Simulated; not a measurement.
Computed with an electronic-structure code (plane waves, PAW, 420 eV cutoff): PBEsol, scalar-relativistic, no spin polarisation, Γ-centred 10×10×10 mesh, 0.05 eV Gaussian smearing. The datasets are the program's generated set soft_2.

A compound XN has these computed properties.

- Space group: F-43m (No. 216)
- Conventional cell: a = 5.073 Å, b = 5.073 Å, c = 5.073 Å, α = 90.00°, β = 90.00°, γ = 90.00°
- Volume: 16.32 Å³/atom
- Band gap: 2.16 eV
- Smallest direct gap: 2.18 eV
- f electrons (orthogonalised atomic orbitals): X 13.97
- Formation energy from the elements (0 K, uncorrected): -1.62 eV/atom
- Bulk modulus (Birch–Murnaghan): 131 GPa
- Pressure derivative B0′: 4.0
- Shear modulus (Hill): 40 GPa
- Young's modulus: 109 GPa
- Poisson's ratio: 0.36
- Elastically stable: yes

Sites: X on 4a, N on 4d.

Problem. Which element is X?
A. Tm
B. Lu
C. Ta
D. Hf

Solution. B. X is Lu, so the compound is LuN.

This is a trial structure; measured cells of the compound in the Crystallography Open Database are in space group Fm-3m (rock salt).

Semilocal functionals underestimate band gaps, commonly by a third or more. These numbers lack spin–orbit coupling.

Wall-clock times with 2 atoms in the input, where recorded: PBEsol single point (5 runs), 0.73 to 1.8 s each; PBEsol elastic-constant run, 29 s. They ran on 4 threads (processor not recorded). This isn't a like-for-like benchmark. The program was a development build.
